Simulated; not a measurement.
## Eu2Zn2Si, settings compared

The command:

```bash
dft run input.yaml --threads 1 --pin off --max-ram 2560MiB --backend cpu --events-out ev --progress --plain --runs-dir out
```

The input file (plane waves):

```yaml
crystal:
  lattice:
    - [2.148047, 3.711476, 0.000681]
    - [-2.151901, 3.713701, -0.010539]
    - [0.02247, -0.011399, 8.608757]
  atoms:
    - { symbol: Zn, position: [0.337464, 0.345732, 0.256134] }
    - { symbol: Zn, position: [0.679913, 0.649207, 0.754566] }
    - { symbol: Si, position: [0.3479, 0.315375, 0.736366] }
    - { symbol: Eu, position: [0.998827, 0.963454, 0.012523], spin: 6.8 }
    - { symbol: Eu, position: [0.000329, 0.00449, 0.511182], spin: 6.8 }
kpoints:
  mp_grid: { grid: [5, 5, 2], shift: [0.5, 0.5, 0.0] }
magnetization:
  spin_polarized: true
scf:
  occupations: { method: fermi_dirac }
hamiltonian:
  pseudopotentials: { kind: paw }
  xc: pbe
basis:
  ecutwfc: 420
output:
  forces: true
  stress: true
  eigenvalues: true
```

Origin of the cell: a cell with a point defect, so it need not be a known compound.

The smearing width isn't typed, so it takes its default of 0.1 eV.

Output of this run (shortened):

```
Pseudopotentials: kind: paw
Pseudopotential: Zn, paw, valence charge 12, recommended cutoff 420 eV (normal), Zn.paw
Pseudopotential: Si, paw, valence charge 4, recommended cutoff 420 eV (normal), Si.paw
Pseudopotential: Eu, paw, valence charge 17, recommended cutoff 420 eV (normal), Eu.paw
Functional definition: PBE
  exchange = pbe_x(kappa = kappa, mu = beta*pi^2/3)
  correlation = pbe_c(beta = beta)
Crystal: 5 atoms, lattice volume = 137.428 Å³
Basis set: ecut = 420 eV, 2655 PW (Γ), exchange–correlation on 60×60×120 points (8 copies of the dense FFT grid, shifted against one another)
Bands: 46, of which v1, the nominal top of the filled ones, is band 31 counted from 1 (30 counted from 0)
Symmetry: 1 space group operations
Space group: P1 (ITA 1), of the structure as read, at distance tolerance 5.2e-5 Å
[… 9 lines left out …]
Initial density: superposition of atomic densities (chi_scale 0.1, normalization cell)
Starting moments: Σ|m| = 13.6 μB on 2 of 5 sites
Functional: x = pbe(κ = 0.804, μ = 0.219515), c = pbe(β = 0.066725)
SCF iter   1: F=—  HF=-24807.680010 eV  Δρ=3.90e-2  dr2=5.50e0  dr2_m=7.40e-1  M=14.010 μB ∫|m|=14.048 μB
SCF iter   2: F=—  HF=-24807.702245 eV  Δρ=2.29e-2  dr2=2.75e0  dr2_m=3.07e-1  M=14.044 μB ∫|m|=14.085 μB  defer=74
SCF iter   3: F=—  HF=-24808.035415 eV  Δρ=1.33e-2  dr2=9.70e-1  dr2_m=7.41e-2  M=14.203 μB ∫|m|=14.263 μB  defer=78
SCF iter   4: F=—  HF=-24808.288958 eV  Δρ=6.27e-3  dr2=1.70e-1  dr2_m=7.88e-3  M=14.382 μB ∫|m|=14.473 μB  defer=78
SCF iter   5: F=—  HF=-24808.395282 eV  Δρ=2.39e-3  dr2=3.85e-2  dr2_m=1.80e-3  M=14.459 μB ∫|m|=14.567 μB  defer=108
[… 18 lines left out …]
SCF iter  24: F=—  HF=-24808.401165 eV  Δρ=7.16e-6  dr2=1.73e-7  dr2_m=1.31e-8  M=14.517 μB ∫|m|=14.635 μB  defer=36
SCF iter  25: F=—  HF=-24808.401165 eV  Δρ=1.87e-6  dr2=3.96e-8  dr2_m=1.19e-9  M=14.517 μB ∫|m|=14.635 μB  defer=36
SCF iter  26: F=—  HF=-24808.401165 eV  Δρ=8.48e-6  dr2=1.56e-7  dr2_m=2.22e-8  M=14.517 μB ∫|m|=14.635 μB  defer=36
SCF iter  27: F=—  HF=-24808.401165 eV  Δρ=7.48e-6  dr2=1.04e-7  dr2_m=1.71e-8  M=14.517 μB ∫|m|=14.635 μB  defer=36
SCF iter  28: F=-24808.401165 eV  HF=-24808.401165 eV  Δρ=2.47e-6  dr2=9.18e-9  dr2_m=1.88e-9  M=14.517 μB ∫|m|=14.635 μB
SCF 1 converged in 28 iterations: F = -24808.401165 eV  dr2 = 9.18e-9
SCF converged after 28 iterations
Magnetization: 14.5166 μB (38.2583 up, 23.7417 down)
Absolute magnetization: 14.6399 μB (∫|ρ↑−ρ↓|, with the PAW one-centre terms)
Spin contamination: 0.0455 ħ² per cell (⟨S²⟩ above its minimum at these occupations)
Per-site moments (μB) at R_I (Å): [(0.071465, 1.288727), (0.021202, 1.021582), (-0.038952, 1.021582), (6.825260, 1.288727), (6.773532, 1.279484)]
Free energy (F): -24808.401165 eV
Harris-Foulkes:  -24808.401165 eV  (|F-HF|=8.61e-9)
Internal energy: -24808.202580 eV  (E = F + TS)
E sigma→0 (E₀):  -24808.301873 eV
Entropy (-TS):   -0.198585 eV (-39.717 meV/atom)
Fermi energy:    8.613830 eV
--- Per-component energies (eV) ---
  E_band       = -43.727129
  E_kinetic    = 1004.871337
  E_local      = -7998.660715  (includes V_loc(G=0)·N_el)
  E_nonlocal   = 2181.647437
  E_hartree    = 3272.256212
  E_xc         = -685.484390
  E_vxc        = -557.811673  (∫ρ·V_xc dr)
  E_paw        = -16930.310399  (= ΣΔE_a)
  E_vpaw       = -1218.291388  (= ΣTr[D̂ρ^β])
  E_aug_tail   = -0.000708  (compensation charges beyond the density's cutoff)
  E_ewald      = -5652.521355
  E_smearing   = -0.198585  (= −TS)
  Σ components = -24808.401165   (vs F -24808.401165, Δ=0.00e0)
--- Forces (eV/Å), atoms counted from 1 ---
  atom   1  Zn     0.110003    -0.183036     0.140373
  atom   2  Zn    -0.046637    -0.027975     0.094733
  atom   3  Si    -0.116430    -0.026376     0.351928
  atom   4  Eu    -0.120349     0.291037    -0.337166
  atom   5  Eu     0.173412    -0.053650    -0.249860
  max |Σ_I F_I| component: 7.14e-6 eV/Å
--- Stress (GPa, compression-positive) ---
       -2.018981      -0.054146      -0.374206
       -0.054146      -2.317408       0.455490
       -0.374206       0.455490      -1.794851
  P = ⅓ Tr σ = -2.0437 GPa (-20.437 kbar)
```

The same input was run again with these changes:

1. `scf.convergence.dr2_threshold` default → 1.0e-05
2. `scf.occupations.method` fermi_dirac → methfessel_paxton; `scf.occupations.width` default → 0.1

| run | end | SCF iterations | P (GPa) | max force component (eV/Å) | moment (μB) | ΔE(σ→0) (meV/atom) |
| --- | --- | --- | --- | --- | --- | --- |
| base | converged | 28 | -2.04 | 0.352 | 14.52 | 0 |
| 1 | converged | 21 | -2.04 | 0.352 | 14.52 | -0.01 |
| 2 | converged | 28 | -1.99 | 0.375 | 14.62 | -2.00 |

Energies are compared only where functional, datasets, charge and starting cell are the same.

Caveats of the base run: f shells without a U or exact exchange are poorly placed; no spin-orbit coupling, though heavy elements are present; one start, so the magnetic state may not be the lowest; the k mesh is coarse if the cell is a metal.

Run 1: the SCF threshold is loose for forces; the printed levels are not confirmed.

The base run took 92 s on 1 thread of Intel(R) Xeon(R) Platinum 8259CL CPU @ 2.50GHz (Skylake/Cascade Lake) (shared host), peak memory 0.77 GiB, from the program's own first density.
